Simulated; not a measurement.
All numbers below come from an electronic-structure code, DFT PBE, scalar-relativistic, plane waves, PAW. The screen uses 420 eV, coarse Γ-centred meshes (up to 0.6 Å⁻¹ on the start cell), Gaussian smearing of 0.15 eV, tolerances of 0.08 eV/Å and 0.8 GPa and 16 steps at most, with the symmetry of each start kept. No spin polarisation. Energies are free energies per atom, good to about 0.1 eV/atom between metallic cells, end volumes are rough, and groups of ends are read at 0.1 Å.

Two trial cells of Ta3Bi2I3, not yet relaxed:

A.

```xyz
8
Lattice="4.9044 0.0000 0.0000 0.0000 4.9044 0.0000 0.0000 0.0000 10.5484" Properties=species:S:1:pos:R:3 pbc="T T T"
Ta    0.0000    2.4522    1.1957
Ta    2.4522    0.0000    1.1957
Ta    0.0000    0.0000    9.7329
Bi    0.0000    2.4522    3.6290
Bi    2.4522    0.0000    3.6290
I     0.0000    0.0000    5.1336
I     0.0000    2.4522    8.2158
I     2.4522    0.0000    8.2158
```

B.

```xyz
8
Lattice="6.2603 0.0000 0.0000 -3.1301 5.4216 0.0000 0.0000 0.0000 8.1574" Properties=species:S:1:pos:R:3 pbc="T T T"
Ta    0.0000    3.6144    2.7079
Ta    3.1301    1.8072    2.7079
Ta    0.0000    0.0000    0.9623
Bi    0.0000    3.6144    7.0983
Bi    3.1301    1.8072    7.0983
I     0.0000    0.0000    5.6791
I     0.0000    3.6144    5.0525
I     3.1301    1.8072    5.0525
```

Question: Compare their energies before and after the relaxation.

Answer: As given, A is lower by 2.61 eV/atom. Relaxed, A is lower by 0.16 eV/atom, so the order holds. A goes from P4mm at 31.7 Å³/atom to P4mm at 33.2 Å³/atom and gains 0.66 eV/atom. B goes from P6mm at 34.6 Å³/atom to P6mm at 31.8 Å³/atom and gains 3.12 eV/atom. The closest pair in A goes from Ta–Bi at 2.43 Å to Ta–Ta at 2.79 Å. The closest pair in B goes from Bi–I at 2.05 Å to Ta–I at 2.62 Å. At the end: counting I atoms around Bi and Ta (those within 1.25 times the shortest such distance or 1.15 times the sum of covalent radii; a plus sign parts nearer from farther groups; the shortest distance is added where it is long for a bond; a slash parts the counts of unlike sites), A has Ta 1/4, Bi 2 from 3.7 Å and B has Ta 1, Bi 3+1.

Weakly bound directions are ill-defined at this level, which has no dispersion term (P4mm, P6mm), and this can change margins and order among such cells. These runs have no spin–orbit coupling, which can matter for Bi, I and Ta.

Of two of the runs behind this (PBE cell relaxation; inputs of 8 atoms), the shorter took 66 s of wall time and the longer 79 s, on one thread of Intel Xeon Platinum 8259CL (Skylake/Cascade Lake). Launch command: `dft run input.yaml --threads 1 --pin off --max-ram 2560MiB --backend cpu --events-out ev --progress --plain --runs-dir out`. The hosts were shared, so the times are rough. The program was a development build.
